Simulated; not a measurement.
Mo, simple cubic: geometry optimisation

Theory: DFT, RPBE, plane waves (420 eV) with PAW, scalar-relativistic. The PAW files were generated under PBE, with cores re-solved for the functional.

k-point mesh 12×12×12, Fermi-Dirac smearing 0.1 eV, no spin polarisation. Cell and atoms relax.

Starting structure:

```yaml
crystal:
  lattice:
    - [2.5629259694, 0.0, 0.0]
    - [0.0, 2.5629259694, 0.0]
    - [0.0, 0.0, 2.5629259694]
  atoms:
    - { symbol: Mo, position: [0.0, 0.0, 0.0] }
hamiltonian:
  xc: rpbe
  pseudopotentials:
    kind: paw
    paw:
      Mo: "pseudopotentials/Mo.paw"
basis:
  ecutwfc: 420
  fft_grid_basis: typed
kpoints:
  mp_grid: { grid: [12, 12, 12], shift: [0, 0, 0] }
magnetization:
  spin_polarized: false
scf:
  occupations: { method: fermi_dirac, width: 0.1 }
relax:
  max_steps: 60
  f_tol: 0.01
  cell: {}
```

Task: What cell does the relaxation end in?

Result: Pm-3m with a = 2.618 Å; 17.94 Å³ per atom against 16.83 at the start (6.5 %).

Task: How much energy does the relaxation gain?

Result: 42.6 meV per atom.

Path of the relaxation (the plane waves are chosen anew near the end, which can shift the energy a little):

```csv
step,E − E(final) (meV/atom),V (Å³/atom),P (GPa),max force (eV/Å)
0,42.60,16.835,13.09,0.000
1,26.26,18.875,-8.35,0.000
2,0.64,18.024,-0.89,0.000
3,0.36,17.928,0.07,0.000
4,0.36,17.936,0.00,0.000
5,0.00,17.936,-0.02,0.000
```

Run time: the RPBE relaxation behind this took 3 s of wall time on 2 threads (processor not recorded). The program was a development build.
